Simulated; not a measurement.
Start of a relaxation of Si5N:

```
Si N
1.0
     3.12212   -2.56991    0.00000
     3.12212    2.56991    0.00000
    -1.20239    0.00000    5.71833
Si N
5 1
Direct
  0.36858 0.90921 0.93873
  0.90921 0.36858 0.93873
  0.28414 0.79353 0.59634
  0.79353 0.28414 0.59634
  0.48597 0.48597 0.61441
  0.31949 0.31949 0.89178
```

All numbers below come from DFT PBE, scalar-relativistic, plane waves, PAW. Cutoff 420 eV, Gaussian smearing, Γ-centred meshes. Cell and atoms relax first on a coarse mesh, the cell is then made exact in the group found at 0.06 to 0.08 Å, and last on a converged mesh; the steps can't lower the symmetry of their start. No spin polarisation.

A guess keeps its type if space group and coordination stay and the shape of the cell changes little (axis ratios within about 15 %, angles within 6°); the volume may change.

Task: Does it keep its structure type, or change into something else?

Result: It doesn't keep its type. The symmetry stays Cm (No. 8). The volume per atom grows by 9.2 %, from 15.3 to 16.7 Å³. The shortest distance goes from 1.36 Å (Si–Si) to 1.78 Å (Si–N). Counting neighbours within 15 % of an atom's shortest distance, the start has N 2, Si 1/2 and the end N 3, Si 1/4. In detail, at the end Si on a site of symmetry 1 is surrounded by 1 N at 1.78 Å, 2 Si at 2.34–2.36 Å and 1 Si at 2.55 Å; around Si on a second site of symmetry 1 lie 4 Si at 2.34–2.50 Å; around N lie 3 Si at 1.78–1.80 Å; 1 more site not described.

```cif
data_structure
_symmetry_space_group_name_H-M 'Cm'
_symmetry_Int_Tables_number 8
_cell_length_a 7.2474
_cell_length_b 6.1946
_cell_length_c 4.4774
_cell_angle_alpha 90.000
_cell_angle_beta 94.138
_cell_angle_gamma 90.000
_cell_volume 200.49
loop_
_atom_site_label
_atom_site_type_symbol
_atom_site_symmetry_multiplicity
_atom_site_Wyckoff_symbol
_atom_site_fract_x
_atom_site_fract_y
_atom_site_fract_z
_atom_site_occupancy
Si1 Si 4 b 0.71158 0.25875 0.07004 1
Si2 Si 4 b 0.47279 0.31085 0.39485 1
Si3 Si 2 a 0.50858 0.00000 0.75002 1
N1 N 2 a 0.28361 0.00000 0.89655 1
```

The last run used an 8×8×8 mesh for its 6-atom cell and Gaussian smearing of 0.10 eV. Symmetry constrained the relaxation, so the result can be a saddle point. Another cell of the same search, in P1, lies 134 meV/atom lower, so this cell isn't the stable form at this level.

In counts of neighbours, a slash parts the counts of unlike sites.

Cost: 6 of the runs behind this (inputs of 6 to 12 atoms; 1 unconverged or failed) lasted 6.7 to 69 s of wall time each (median 18 s), on one thread of AMD EPYC 9R45 (Zen 5). Among them: PBE single point (2 runs, 6 atoms), 6.7 to 7.3 s each; PBE cell relaxation (3 runs, 6 to 12 atoms), 9.3 to 69 s each. Launch command: `dft run input.yaml --threads 1 --pin off --max-ram 2560MiB --backend cpu --events-out ev --progress --plain --runs-dir out`. This isn't a like-for-like benchmark. The hosts were shared with other jobs. The program was a development build.
